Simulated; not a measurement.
## VMoSe₄ (P-6m2) at 2 levels of theory

One geometry, relaxed with PBE; plane waves with PAW potentials, scalar-relativistic. Collinear spin, ending at 1.0 μB a primitive cell. Gaps are the least over mesh and band path; pressure is positive in compression.

```cif
data_structure
_symmetry_space_group_name_H-M 'P-6m2'
_symmetry_Int_Tables_number 187
_cell_length_a 3.3296
_cell_length_b 3.3296
_cell_length_c 14.6003
_cell_angle_alpha 90.000
_cell_angle_beta 90.000
_cell_angle_gamma 120.000
_cell_volume 140.18
loop_
_atom_site_label
_atom_site_type_symbol
_atom_site_symmetry_multiplicity
_atom_site_Wyckoff_symbol
_atom_site_fract_x
_atom_site_fract_y
_atom_site_fract_z
_atom_site_occupancy
V1 V 1 c 0.33333 0.66667 0.00000 1
Mo1 Mo 1 f 0.66667 0.33333 0.50000 1
Se1 Se 2 h 0.33333 0.66667 0.61410 1
Se2 Se 2 i 0.66667 0.33333 0.10962 1
```

| level | cutoff (eV) | k mesh | gap (eV) | pressure (GPa) | largest moment (μB) |
| --- | --- | --- | --- | --- | --- |
| PBE | 420 | 12×12×4 | 0 | 0.0 | 0.91 |

Question: What comes out on the same cell with r2SCAN?

Answer:
```json
{"level": "r2SCAN", "cutoff (eV)": "500", "k mesh": "12×12×4", "gap (eV)": "0.36", "pressure (GPa)": "-1.0", "largest moment (μB)": "1.06"}
```

The state reached may not be the lowest one. Moments started parallel, and an antiferromagnetic order may lie lower. The cell holds layers, chains or molecules and no dispersion correction was added, so their binding is poorly described.

The cell was found from a structure generator's guess, not taken from experiment.

Time and hardware: 3 of the runs behind this (inputs of 6 atoms) took 2.8 to 6.5 min of wall time each, on one thread of Intel Xeon 6975P-C (Granite Rapids). For example: r2SCAN single point, 6.2 min; PBE cell relaxation, 6.5 min. Launch command: `dft run input.yaml --threads 1 --pin off --max-ram 2560MiB --backend cpu --events-out ev --progress --plain --runs-dir out`. Each time covers all that its run computed. The hosts were shared with other jobs. The program was a development build.
